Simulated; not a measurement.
Two structures of HgS were relaxed with r2SCAN, without spin polarisation or spin-orbit coupling; one or both may be hypothetical. The zincblende (F-43m) cell is metallic, which makes its energy uncertain on these meshes, by up to tens of meV an atom. The rocksalt (Fm-3m) cell is metallic, which makes its energy uncertain on these meshes, by up to tens of meV an atom.

- zincblende (F-43m): it is cubic, F-43m (No. 216); conventional cell a = 5.930 Å, 26.07 Å³ an atom. Hg has 4 S at 2.57 Å; S has 4 Hg at 2.57 Å.
- rocksalt (Fm-3m): it is cubic, Fm-3m (No. 225); a = 5.515 Å in the conventional setting, 20.96 Å³ an atom. Hg is surrounded by 6 S at 2.76 Å; S is surrounded by 6 Hg at 2.76 Å.

The second lies 145 meV an atom above the first.

Question: Which of the two does pressure favour?

Answer: The denser one, rocksalt (Fm-3m): its volume is smaller by 26.07 − 20.96 = 5.11 Å³ an atom (19.6 %), so its enthalpy H = E + PV rises more slowly.

Question: Estimate the pressure at which their enthalpies meet, taking both as rigid.

Answer: P ≈ ΔE/ΔV = 145 meV/5.11 Å³ = 28.4 meV/Å³, and 1 meV/Å³ is 0.16022 GPa: P ≈ 4.5 GPa. It is an estimate: the open phase usually compresses more, which shrinks ΔV and raises the pressure, and barriers, vibrations and other phases are left out.

Question: What does the energy difference amount to in temperature?

Answer: ΔE/k_B = 145/0.08617 = 1683 K, or 5.6 times k_B T at 300 K (a scale, not a transition temperature); as a molar quantity, 14.0 kJ per mole of atoms.

Cost: 8 timed runs behind this (inputs of 2 atoms) needed 1.3 to 7.3 s of wall time each (median 3.9 s), on 2 to 4 threads of Arm Neoverse V1. Of these: r2SCAN single point (2 runs), 2.1 to 2.4 s each; r2SCAN relaxation (2 runs), 5.3 to 7.3 s each. This isn't a like-for-like benchmark. The hosts were shared, so the times are rough. The program was a development build.
